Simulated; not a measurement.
Surface calculation: fluorite ZrH2 (111), 3 layers

The slab is cut from the fluorite crystal, which needn't be the stable phase, as relaxed on PAW files (9.22 Å³/atom), with 16 Å of vacuum and a dipole correction:

```yaml
crystal:
  lattice:
    - [3.39413, 0.00000, 0.00000]
    - [-1.69707, 2.93941, 0.00000]
    - [0.00000, 0.00000, 17.38560]
  atoms:
    - { symbol: H, position: [0.66667, 0.83333, 0.46015] }
    - { symbol: Zr, position: [0.00000, 0.50000, 0.50000] }
    - { symbol: H, position: [0.33333, 0.16667, 0.53985] }
```

Computed with an electronic-structure code; functional r²SCAN, scalar-relativistic. Settings: a Γ-centred 14×14×1 k mesh, Fermi–Dirac smearing of 0.1 eV, no spin polarisation. Methods: LAPW: all electrons, basis error target 1 meV/atom; PAW: frozen-core files, cutoff 500 eV.

The bulk energy comes from a cell in the slab's orientation on a 14×14×5 mesh. The surface energy is (E(slab) − N·E(bulk))/2A at zero smearing, the mean of both faces; thin slabs carry quantum-size effects.

The PAW files were made under PBE. The cell is 1×1, so reconstructions are forbidden, and in slabs of four or five layers the relaxations can be far larger than at a real surface.

**Question.** As cut, the LAPW slab lies 1.718 eV above 3 atoms of bulk. What surface energy is that?

**Answer.** Over two faces of 9.98 Å² it is 86.1 meV/Å², and times 16.02 J/m² per eV/Å² that gives γ = 1.380 J/m².

**Question.** What do relaxation and the other method give?

**Answer.** 

| method | γ as cut (J/m²) | γ relaxed (J/m²) |
| --- | --- | --- |
| LAPW | 1.380 | 1.352 |
| PAW | 1.380 | 1.352 |

**Question.** How do the spacings between the planes relax?

**Answer.** From the bottom face up: d12 +17.9 % of 0.693 Å, d23 +17.9 % of 0.693 Å.

**Question.** Where do the band edges lie?

**Answer.** On the k mesh: gap 0.10 eV, valence top 3.89 eV below the vacuum level.

**Question.** What changes if the vacuum is set to 11 Å?

**Answer.** LAPW then gives: gap 0.10 eV, valence top 3.89 eV below the vacuum level; PAW: gap 0.10 eV, valence top 3.89 eV below the vacuum level. The program warns that the vacuum is too thin.

**Question.** What changes if relativity is switched off, at the same positions?

**Answer.** LAPW then gives: gap 0.12 eV, valence top 3.94 eV below the vacuum level.

Cost: 9 timed runs behind this (inputs of 3 to 9 atoms) needed 10 s to 2.4 min of wall time each (median 31 s), on one thread of Arm Neoverse V1. Launch command: `dft run input.yaml --threads 1 --pin off --max-ram 3584MiB --backend cpu --events-out ev --progress --plain --runs-dir out`. The hosts were shared with other jobs. The program was a development build.
